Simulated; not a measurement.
# antiNiAs-structured BaO

The computed numbers are results of PBE, scalar-relativistic (no spin polarisation) in a plane-wave PAW code at 420 eV, Γ-centred 10×10×6 mesh, 0.05 eV Gaussian smearing. The datasets are the program's generated set soft_2.

```yaml
crystal:
  lattice:
    - [3.81295, 0.00000, 0.00000]
    - [-1.90647, 3.30211, 0.00000]
    - [0.00000, 0.00000, 6.64172]
  atoms:
    - { symbol: Ba, position: [0.33333, 0.66667, 0.25000] }
    - { symbol: Ba, position: [0.66667, 0.33333, 0.75000] }
    - { symbol: O, position: [0.00000, 0.00000, 0.00000] }
    - { symbol: O, position: [0.00000, 0.00000, 0.50000] }
```

This is a trial structure: the heavier alkaline earths' oxides and chalcogenides take the rock-salt structure.

The run above is the reference. The same cell was run again with other input settings; several of them aren't fit for production, so the rows show the settings' effect and aren't properties of the material.

| keys changed | outcome | ΔE (meV/atom) | P (GPa) | gap on the mesh (eV) | cell moment (μB) | largest force component (eV/Å) | SCF iterations | rough core-seconds | new warnings |
| --- | --- | --- | --- | --- | --- | --- | --- | --- | --- |
| none (reference) | converged | 0.0 | 0.0 | 2.52 | – | 0.000 | – | – | – |
| scf.initial_density.chi_scale: 0.1 | converged | 0.0 | 0.0 | 2.52 | – | 0.000 | 7 | 6 | – |
| scf.initial_density.chi_scale: 0.0; accuracy: "high" | converged | 0.0 | 0.0 | 2.52 | – | 0.000 | 10 | 9 | – |

These changes also left energy (to 0.1 meV/atom), pressure, gap, moment and forces as in the reference: scf.occupations.method: "gaussian" → "cold"; scf.occupations.width: 0.05 → 0.005 | kpoints.mp_grid.grid: [10, 10, 6] → [8, 8, 5]; accuracy: "high" | scf.convergence.dr2_threshold: 1e-11 | scf.convergence.dr2_threshold: 1e-05; accuracy: "medium".

ΔE is the energy with the smearing extrapolated to zero. It is left out where the change alters the Hamiltonian or the spin treatment. The varied runs start from atomic densities (corrected by the program's trained start where that serves), with the default search for lower states unless a row changes it.

(1) What happens with these changes: kpoints.mp_grid.grid: [10, 10, 6] → [12, 12, 8]; hamiltonian.xc: "pbe" → "pbesol"; scf.occupations.method: "gaussian" → "cold"; scf.occupations.width: 0.05 → 0.2?

(2) What happens with these changes: basis.ecutwfc: 420 → "450 eV"; scf.initial_density.chi_scale: 0.1; scf.n_extra_bands: 8?

Answers:

(1) outcome converged, P (GPa) -3.5, gap on the mesh (eV) 2.43, largest force component (eV/Å) 0.000, SCF iterations 6, rough core-seconds 13.

(2) outcome converged, ΔE (meV/atom) -2.2, P (GPa) 0.0, gap on the mesh (eV) 2.52, largest force component (eV/Å) 0.000, SCF iterations 8, rough core-seconds 11.

Changing scf.initial_density.chi_scale only steers the path to self-consistency, so the energy stays within 0.5 meV/atom.

1 further run (cut off, refused for memory, with changed atoms or starts, or in doubt) is left out.

Of the reference: Kohn–Sham gaps of semilocal functionals lie under measured ones, often by a third or more. Scalar-relativistic only: spin–orbit splittings of the heavy atoms' levels are missing.

Hardware used for the timed runs behind this: 2 threads of Arm Neoverse V1. The hosts were shared with other jobs. The program was a development build.
